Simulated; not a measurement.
**Ni, diamond: geometry optimisation**

These are results of DFT, PBEsol, plane waves (420 eV) with PAW, scalar-relativistic, not measurements. The PAW files were generated under PBE, with cores re-solved for the functional.

k-point mesh 11×11×11, Fermi-Dirac smearing 0.05 eV, starting moments 0.80, -0.80 μB. Cell and atoms relax.

Starting structure:

```
Ni
1.0
     0.00000    2.45346    2.45346
     2.45346    0.00000    2.45346
     2.45346    2.45346    0.00000
Ni
2
Cartesian
  0.6134 0.6134 0.6134
  4.2936 4.2936 4.2936
```

**Question.** The pressure at the start is 7.6 GPa. By how much does the volume change?

**Answer.** From 14.77 to 15.69 Å³ per atom, 6.2 %. The final cell has a = 5.007 Å.

**Question.** How much energy does the relaxation gain?

**Answer.** 20.6 meV per atom.

**Question.** Which magnetic state does it end in?

**Answer.** ferromagnetic, net 0.81 μB per atom; moments 0.84 ×2 μB.

Cost: the PBEsol relaxation behind this (2 atoms in its input) took 33 s of wall time on 2 threads of Arm Neoverse V1. The host was shared, and the program was a development build.
